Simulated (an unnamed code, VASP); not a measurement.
## Two plane-wave programs on Ga

File INCAR:

```
  PREC = Accurate
  ENCUT = 520
  EDIFF = 1E-7
  ISMEAR = -1
  SIGMA = 0.08
  LREAL = F
  LASPH = T
  NELM = 80
  ALGO = Normal
  ISIF = 2
  LWAVE = F
  LCHARG = F
  GGA = PS
  NBANDS = 20
```

KPOINTS

```
Automatic mesh
0
Gamma
  13 13 13
```

The input POSCAR:

```
Ga
1.0
    0.0000000000      2.3161760614      2.3161760614
    2.3161760614      0.0000000000      2.3161760614
    2.3161760614      2.3161760614      0.0000000000
Ga
2
Direct
   -0.1250000000     -0.1250000000     -0.1250000000
    0.1250000000      0.1250000000      0.1250000000
```

Input for the unnamed code:

```yaml
crystal:
  lattice:
    - [0.0, 2.3161760614, 2.3161760614]
    - [2.3161760614, 0.0, 2.3161760614]
    - [2.3161760614, 2.3161760614, 0.0]
  atoms:
    - { symbol: Ga, position: [-0.125, -0.125, -0.125] }
    - { symbol: Ga, position: [0.125, 0.125, 0.125] }
kpoints:
  mp_grid: { grid: [13, 13, 13] }
scf:
  occupations: { method: fermi_dirac, width: 0.08 }
hamiltonian:
  xc: pbesol
  pseudopotentials: { kind: paw, level: accurate }
output:
  forces: true
  stress: true
  eigenvalues: true
```

Alike in both runs: task single point; functional PBEsol; k mesh 13 × 13 × 13; occupations fermi-dirac, width 0.08 eV; no spin polarisation.

```csv
,VASP,unnamed code
version,VASP 6.6.1,unnamed code
potentials or method,"VASP PAW PBE potentials, release 64 (Ga_d)","PAW with other files of the unnamed code's library (level accurate), scalar-relativistic"
plane-wave cutoff (eV),520,1300
valence electrons in the cell,26,42
```

```csv
,VASP,unnamed code,unnamed code less VASP
pressure (GPa),129.9,127.3,-2.60
```

The two sets of potentials don't hold the same shells in valence.

Caveats: the cell as given lies far from equilibrium; so large a pressure means that the cell lies far from this level's equilibrium, or that cutoff or potentials fall short (VASP); the potentials were made for another functional, which shifts forces and pressure (VASP).

Run times:

- unnamed code: 13 s of wall time on 1 thread of an Arm Neoverse V2, started by `dft run input.yaml --threads 1 --pin off --max-ram 2048MiB --backend cpu --events-out ev --progress --plain --runs-dir out`.

Each time is that of a single run on a shared host, so it is rough. A time includes anything else that the run computed. The unnamed code was a development build.
